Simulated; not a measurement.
Computed with DFT PBE, scalar-relativistic, plane waves, PAW. Each cell gets a short relaxation within its symmetry: 420 eV, a coarse mesh through Γ, smearing of 0.2 eV, at most 16 steps to 0.08 eV/Å and 0.8 GPa. No spin polarisation. Energies are free energies per atom, good to about 0.1 eV/atom between metallic cells, end volumes are rough, and groups of ends are read at 0.1 Å.

Two unrelaxed guesses for Si2P3:

A.

```
Si P
1.0
    -1.64054    1.64054    8.33567
     1.64054   -1.64054    8.33567
     1.64054    1.64054   -8.33567
Si P
2 3
Direct
  0.33752 0.33752 0.00000
  0.66248 0.66248 0.00000
  0.90759 0.90759 0.00000
  0.09241 0.09241 0.00000
  0.50000 0.50000 0.00000
```

B.

```
Si P
1.0
     3.89715    0.00000    0.00000
    -1.94857    3.37503    0.00000
     0.00000    0.00000    6.22691
Si P
2 3
Direct
  0.66667 0.33333 0.75093
  0.33333 0.66667 0.24907
  0.66667 0.33333 0.35326
  0.33333 0.66667 0.64674
  0.00000 0.00000 0.00000
```

Question: Does the order of the two change on relaxation?

Answer: As given, B is lower by 0.21 eV/atom. Relaxed, B is lower by 0.43 eV/atom, so the order holds. A goes from I4/mmm at 17.9 Å³/atom to I4/mmm at 14.8 Å³/atom and gains 0.11 eV/atom. B goes from P-3m1 at 16.4 Å³/atom to P-3m1 at 16.5 Å³/atom and gains 0.33 eV/atom. The closest pair in A goes from Si–P at 2.60 Å to Si–P at 2.49 Å. The closest pair in B goes from Si–P at 2.34 Å to Si–P at 2.33 Å. At the end: counting P atoms around Si (those within 1.25 times the shortest such distance or 1.15 times the sum of covalent radii; a plus sign parts nearer from farther groups), A has Si 4+1+1 and B has Si 6. The lowest end among all the guesses of this search lies 0.20 eV/atom under the better of the two.

No dispersion correction is applied, so the spacing and binding between layers, chains or molecules are poorly described (I4/mmm, P-3m1), and this can change margins and order among such cells.

Timing: of two of the runs behind this (PBE cell relaxation; inputs of 5 atoms), the shorter needed 37 s of wall time and the longer 40 s, on one thread of Intel Xeon at 2.5 GHz (Skylake/Cascade Lake). Launch command: `dft run input.yaml --threads 1 --pin off --max-ram 2560MiB --backend cpu --events-out ev --progress --plain --runs-dir out`. The hosts were shared, so the times are rough. The program was a development build.
